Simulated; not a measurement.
Crystal: PdAu.

```
CELL_PARAMETERS angstrom
0.00000 2.43460 2.43460
2.43460 0.00000 2.43460
2.43460 2.43460 0.00000
ATOMIC_POSITIONS crystal
Pd 0.00000 0.00000 0.00000
Au 0.50000 0.50000 0.50000
```

The cell was built by a generator and needn't be a form met in nature.

- Program: an electronic-structure code
- Task: relaxation of cell and atoms
- Functional: RPBE
- Dispersion: D4
- Potentials or basis: built-in PAW
- Cutoff: 420 eV (not typed: the program's choice for these potentials)
- k mesh: 9 × 9 × 9
- Occupations: fermi-dirac, width 0.05 eV
- Spin: no spin polarisation

At the start: volume 14.43 Å³/atom.

Where does the relaxation end?

It ends after 8 steps and the volume is 18.52 Å³/atom (+28.3 %); space group Fm-3m (No. 225, to 0.05 Å).

Step by step:
| step | energy change (eV) | largest force (eV/Å) | volume (Å³) |
| --- | --- | --- | --- |
| 1 | 0.0000 | 0.0000 | 28.86 |
| 2 | -1.0423 | 0.0000 | 33.29 |
| 3 | -1.2060 | 0.0000 | 35.55 |
| 4 | -1.2283 | 0.0000 | 36.67 |
| 5 | -1.2288 | 0.0000 | 36.90 |
| 6 | -1.2372 | 0.0000 | 36.90 |
| 7 | -1.2374 | 0.0000 | 37.03 |
| 8 | -1.2374 | 0.0000 | 37.03 |

Final structure:
```
Pd Au
1.0
     0.00000    2.64555    2.64555
     2.64555    0.00000    2.64555
     2.64555    2.64555    0.00000
Pd Au
1 1
Direct
  0.00000 0.00000 0.00000
  0.50000 0.50000 0.50000
```

Caveat: the volume moved by over 15 %; the plane-wave basis is chosen anew once the cell has moved, so the energies of steps on either side of that aren't comparable; pairwise dispersion overbinds metals, which lowers pressure and volume; the PAW data sets come from PBE, with cores solved anew for the run's functional, which leaves a small shift of forces and pressure.

Time and hardware: the RPBE+D4 cell relaxation behind this (2 atoms in its input) took 8.1 s (wall time) on 2 threads of Arm Neoverse V1, with a peak memory of 0.33 GiB. Launch command: `dft run input.yaml --threads 2 --pin off --max-ram 5632MiB --backend cpu --events-out ev --progress --plain --runs-dir out`. The host was shared, and the program was a development build.
